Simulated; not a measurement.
The calculation used an electronic-structure code, DFT PBE, scalar-relativistic, plane waves, PAW. All cells share a 420 eV cutoff and Γ-centred k meshes spaced at most about 0.3 Å⁻¹ (about 0.25 or finer for metals, 2π included). No spin polarisation.

Each guess is relaxed in cell and atoms at zero pressure, on a coarse mesh first where it starts far from rest and then on a converged one. The steps can't lower the symmetry of the start, but it can rise. Energies are static (0 K, no zero-point motion).

Two unrelaxed guesses for Al₂H:

Guess 1.

```
CELL_PARAMETERS angstrom
4.27778 0.00000 0.00000
-2.13889 3.70466 0.00000
0.00000 0.00000 2.61709
ATOMIC_POSITIONS crystal
Al 0.00000 0.00000 0.50000
Al 0.33333 0.66667 0.00000
H 0.66667 0.33333 0.50000
```

Guess 2.

```
CELL_PARAMETERS angstrom
2.93751 0.00000 0.00000
-1.46876 2.54396 0.00000
0.00000 0.00000 4.80177
ATOMIC_POSITIONS crystal
Al 0.33333 0.66667 0.22899
Al 0.66667 0.33333 0.77101
H 0.00000 0.00000 0.00000
```

Question: Where do they end, and which end is lower?

Answer: Guess 2 ends lower, by 172 meV/atom. Guess 1: P-6m2 at 13.8 Å³/atom → P-6m2 at 13.4 Å³/atom; Guess 2: P-3m1 at 12.0 Å³/atom → P-3m1 (anti-cadmium iodide type) at 11.9 Å³/atom. Counting H atoms around Al (those within 1.25 times the shortest such distance or 1.15 times the sum of covalent radii; the shortest distance is added where it is long for a bond; a slash parts the counts of unlike sites), the end of guess 1 has Al 3 from 2.4 Å/6 from 2.7 Å and the end of guess 2 has Al 3. End of guess 1. Conventional cell: a = 4.123 Å, c = 2.728 Å. Al on its first site is surrounded by 3 H at 2.38 Å and 8 Al at 2.73–2.74 Å; Al on its second site is surrounded by 8 Al at 2.73–2.74 Å and 6 H at 2.74 Å; H has 3 Al at 2.38 Å, 2 H at 2.73 Å and 6 Al at 2.74 Å. End of guess 2. Conventional cell: a = 2.854 Å, c = 5.068 Å. Al has 3 H at 2.14 Å; H has 6 Al at 2.14 Å.

Ends held by symmetry can be saddle points. Neither end is the lowest form computed: that has space group Pmmn (No. 59) and lies 67 meV/atom below the better end. Even the lowest of the cells shown lies +0.27 eV/atom against the elements. With hydrogen, zero-point motion can shift such differences by 10 meV/atom or more. Some candidate types were left out of the draw beforehand, so a known form may be missing.
